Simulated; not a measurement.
Al6Ni5Pt (P4/mmm)

Method: DFT PBE, scalar-relativistic, plane waves, PAW.

Plane waves to 420 eV, a k mesh through Γ of 10×10×6 on the computed 12-atom cell and Gaussian smearing (0.10 eV); no spin polarisation.

The structure is relaxed at this level of theory with its symmetry kept, and needn't be the ground state of this composition.

```yaml
crystal:
  lattice:
    - [4.12542, 0.00000, 0.00000]
    - [0.00000, 4.12542, 0.00000]
    - [0.00000, 0.00000, 8.87078]
  atoms:
    - { symbol: Al, position: [0.50000, 0.00000, 0.00000] }
    - { symbol: Al, position: [0.50000, 0.00000, 0.32278] }
    - { symbol: Al, position: [0.50000, 0.00000, 0.67722] }
    - { symbol: Al, position: [0.00000, 0.50000, 0.00000] }
    - { symbol: Al, position: [0.00000, 0.50000, 0.32278] }
    - { symbol: Al, position: [0.00000, 0.50000, 0.67722] }
    - { symbol: Ni, position: [0.50000, 0.50000, 0.16045] }
    - { symbol: Ni, position: [0.50000, 0.50000, 0.83955] }
    - { symbol: Ni, position: [0.00000, 0.00000, 0.16372] }
    - { symbol: Ni, position: [0.00000, 0.00000, 0.50000] }
    - { symbol: Ni, position: [0.00000, 0.00000, 0.83628] }
    - { symbol: Pt, position: [0.50000, 0.50000, 0.50000] }
```

- Space group: P4/mmm (No. 123)
- Volume per atom: 12.58 Å³
- Formation energy from the elements' standard states (uncorrected): -0.698 eV/atom
- Kohn–Sham band gap: none (metal)
- Density of states at the Fermi level: 4.7 states/eV per cell
- Orbital (Löwdin) character within 0.5 eV of the Fermi level: Ni 3d 53 %, Al 3p 28 %

Spin-orbit coupling is left out, which matters for the bands of heavy elements.

A magnetic start lost its moments in a first run, so spin was left out; other magnetic orders weren't tried.

The cell was found from a structure generator's guess, not taken from experiment. Löwdin shares on free-atom orbitals overweight diffuse shells.

Wall times with 12 atoms in the input, where recorded: PBE single point (2 runs), 31 s to 2.1 min each; PBE cell relaxation, 5.4 min. They ran on 4 threads of AMD EPYC (Zen 3). Launch command: `dft run input.yaml --threads 4 --pin off --max-ram 8192MiB --backend cpu --events-out ev --progress --plain --runs-dir out`. The times give a sense of scale, and aren't a controlled comparison. The hosts were shared, and the program was a development build.
